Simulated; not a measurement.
# RbLaS2 (NaFeO2 type): exact exchange against the cheap answer

One table from this session's results is given with a row withheld; the runs are named, their logs left out.

Computed with an electronic-structure code (DFT at several levels, plane waves, PAW, unless a step's input says otherwise).

1 further run of the same task is left out (set aside as unsound or not needed).

### The starting structure

Symmetry: R-3m, No. 166, trigonal system. The conventional cell has a = 4.304 Å, b = 4.304 Å, c = 22.846 Å, α = 90.00°, β = 90.00°, γ = 120.00°. Around Rb (site symmetry -3m) lie 6 S at 3.38 Å. La (site symmetry -3m) is surrounded by 6 S at 2.91 Å. S (site symmetry 3m) has 3 La at 2.91 Å and 3 Rb at 3.38 Å as nearest neighbours.

As a file:

```
CELL_PARAMETERS angstrom
2.15194 1.24242 7.61537
-2.15194 1.24242 7.61537
0.00000 -2.48485 7.61537
ATOMIC_POSITIONS crystal
Rb 0.50000 0.50000 0.50000
La 0.00000 0.00000 0.00000
S 0.26690 0.26690 0.26690
S 0.73310 0.73310 0.73310
```

An earlier run on this cell at PBE gave 0.76 GPa at 30.541 Å³/atom (6×6×6 mesh), gap on the mesh 2.65 eV.

The cell stays fixed from here on.

Levels to run, all on a 4×4×4 mesh: PBE; PBE0 form (fraction 1/ε∞); r²SCAN0 form (fraction 1/ε∞); r²SCANh; HSE06 form (fraction 0.45, screening 0.1 Å⁻¹). Hardware: 4 threads of Arm Neoverse N1, shared host.

The first run:

Contents of input.yaml:

```yaml
crystal:
  lattice:
    - [2.1519397133, 1.2424229728, 7.6153698199]
    - [-2.1519397133, 1.2424229728, 7.6153698199]
    - [0.0, -2.4848459455, 7.61536982]
  atoms:
    - { symbol: Rb, position: [0.5, 0.5, 0.5] }
    - { symbol: La, position: [0.0, 0.0, 0.0] }
    - { symbol: S, position: [0.2669032753, 0.2669032753, 0.2669032753] }
    - { symbol: S, position: [0.7330967247, 0.7330967247, 0.7330967247] }
basis:
  ecutwfc: 420
  ecutrho_ratio: 4
kpoints:
  mp_grid: { grid: [4, 4, 4] }
hamiltonian:
  xc: pbe
scf:
  occupations: { method: gaussian, width: 0.05 }
output:
  forces: true
  stress: true
  eigenvalues: true
  populations: true
  hubbard: { sites: [{ species: La, l: f }] }
  write_density: true
  write_potential: true
  elf: true
  volumetric_format: npy
```

Command:

```bash
$ dft run input.yaml --threads 4 --pin off --max-ram 6144MiB --backend cpu --events-out ev --progress --plain --runs-dir out
```

Steps of the session up to this table: PBE; PBE0 form (fraction 1/ε∞); r²SCAN0 form (fraction 1/ε∞); r²SCANh; HSE06 form (fraction 0.45, screening 0.1 Å⁻¹).

One of the session's tables, all rows but one given; the rest of the session is left out.

| level | gap on the mesh (eV) | pressure (GPa) |
| --- | --- | --- |
| PBE | 2.65 | 0.8 |
| PBE0 form (fraction 1/ε∞) | 3.98 | 0.4 |
| r²SCAN0 form (fraction 1/ε∞) | 4.31 | 0.4 |
| r²SCANh | 3.55 | 0.5 |
| HSE06 form (fraction 0.45, screening 0.1 Å⁻¹) | ? | ? |

Estimate the missing values for HSE06 form (fraction 0.45, screening 0.1 Å⁻¹).

**Answer.** gap on the mesh (eV): 4.85; pressure (GPa): -0.1. In the column «gap on the mesh (eV)» it is the highest.

Changes count from PBE. Times are on 4 threads of Arm Neoverse N1, shared host; the hybrid runs also made densities of states.

Against 2.65 eV at PBE, the runs with exact exchange give 3.55 (r²SCANh) to 4.85 eV (HSE06 form (fraction 0.45, screening 0.1 Å⁻¹)). The pressure spans -0.1 to 0.8 GPa, negative where a level wants a smaller cell on this coarse mesh, whose own error is in all of them. The median run with exact exchange took 45 times the CPU time of the cheap one. The cutoffs differ: 500 eV for r²SCAN0 form (fraction 1/ε∞), 500 eV for r²SCANh, 420 eV otherwise. Gaps are over this coarse mesh alone, and total energies of different levels can't be compared. The program warned that the SCF threshold is loose for the stress of this hybrid run.

Caveats from the session: Warnings in the runs' records: stress scf threshold loose, stress exchange threshold loose.

Timing: 6 timed runs behind this (inputs of 4 atoms) took 2 s to 3.7 min of wall time each (median 61 s), on 4 threads of Arm Neoverse N1. Of these: PBE single point, 2 s; PBE fixed-volume relaxation, 13 s; r2SCANh single point, 70 s. Each time covers all that its run computed. The machines were shared with other jobs. The program was a development build.
